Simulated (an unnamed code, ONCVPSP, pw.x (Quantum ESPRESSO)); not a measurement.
**Equation-of-state test of one ONCV potential (protactinium)**

| Property | Result |
| --- | --- |
| Element | Pa (Z = 91) |
| Generator | ONCVPSP 4.0.1.1 (patched build) |
| Type | optimised norm-conserving Vanderbilt (ONCV) |
| Functional | PBE |
| Relativity | scalar-relativistic |
| Frozen core | [Xe] 4f14 5d10 |
| Valence charge | 13 |
| Reference configuration | 5f2 6s2 6p6 6d1 7s1 (charge +1) |
| Partial waves | 6s+7s: rc 2.38 bohr, ncon 3, nbas 7, qcut 5.9 1/bohr, 2 projectors; 6p: rc 2.50 bohr, ncon 3, nbas 6, qcut 5.4 1/bohr, 1 projector; 6d: rc 3.10 bohr, ncon 4, nbas 8, qcut 2.7 1/bohr, 2 projectors, debl 1.5 Ha; 5f: rc 1.70 bohr, ncon 4, nbas 8, qcut 9.2 1/bohr, 2 projectors, debl 0.8 Ha |
| Local potential | polynomial inside 1.65 bohr (lpopt 3, dvloc0 0 Ha) |
| Core correction | Teter function, fcfact 4.25, rcfact 1.7 |

Atomic tests: cutoffs needed: 35 Ha and 39 Ha (the cutoffs (Ha) at which the residual kinetic energy of the hardest occupied pseudo-wave falls to 1 and 0.1 mHa per electron); ghost test: no bound ghost flagged; GHOST(+) flagged for s at 66.7 eV; largest excitation error: -110 meV (all-electron minus pseudo) for 5f2 6s2 6p6 6d0 7s0, out of 4 test configurations.

Crystal test: fcc Pa in pw.x 7.5, no spin, 12³ k-points, Fermi–Dirac smearing 0.01 Ry, cutoffs 95/380 Ry. The reference is all-electron LAPW (unnamed code) with the same functional, mesh and smearing; V0 and B0 come from Birch–Murnaghan fits to the pressures at five volumes. Errors are pseudo minus all-electron; Δ is the rms difference of the E(V) curves that follow from these fits, minima aligned, over ±6 % about the mean V0. Mesh and smearing are coarse, so the numbers serve the comparison and aren't converged zero-temperature values; the lattice is a test structure that the element need not adopt.

| V (Å³/atom) | P all-electron (GPa) | P pseudo (GPa) |
| --- | --- | --- |
| 23.947 | 6.09 | 8.15 |
| 24.577 | 3.20 | 5.21 |
| 25.207 | 0.66 | 2.60 |
| 25.837 | -1.58 | 0.29 |
| 26.467 | -3.55 | -1.76 |

All-electron: a0 = 4.665 Å (V0 = 25.38 Å³/atom), B0 = 92.7 GPa.

Pseudopotential: mean pressure error (GPa): +1.93; a0 (Å): 4.698; a0 error (%): +0.70; B0 error (%): -5.1; Δ (meV/atom): 10.5. This is a poor potential for the solid.

At the middle volume, how do free energy and pressure move when the wave cutoff is lowered (ecutrho kept at four times it)?

```json
{"cutoff (Ry)": "43", "shift of F (meV/atom)": "+1918.6", "shift of P (GPa)": "-23.58"}
{"cutoff (Ry)": "57", "shift of F (meV/atom)": "+388.5", "shift of P (GPa)": "-13.73"}
{"cutoff (Ry)": "76", "shift of F (meV/atom)": "+6.2", "shift of P (GPa)": "-0.61"}
```

The run at the middle volume (72 k-points, 13 iterations) took about 95 s on one core of a shared host (Neoverse-N1, 64 threads, 124 GiB, load 53).
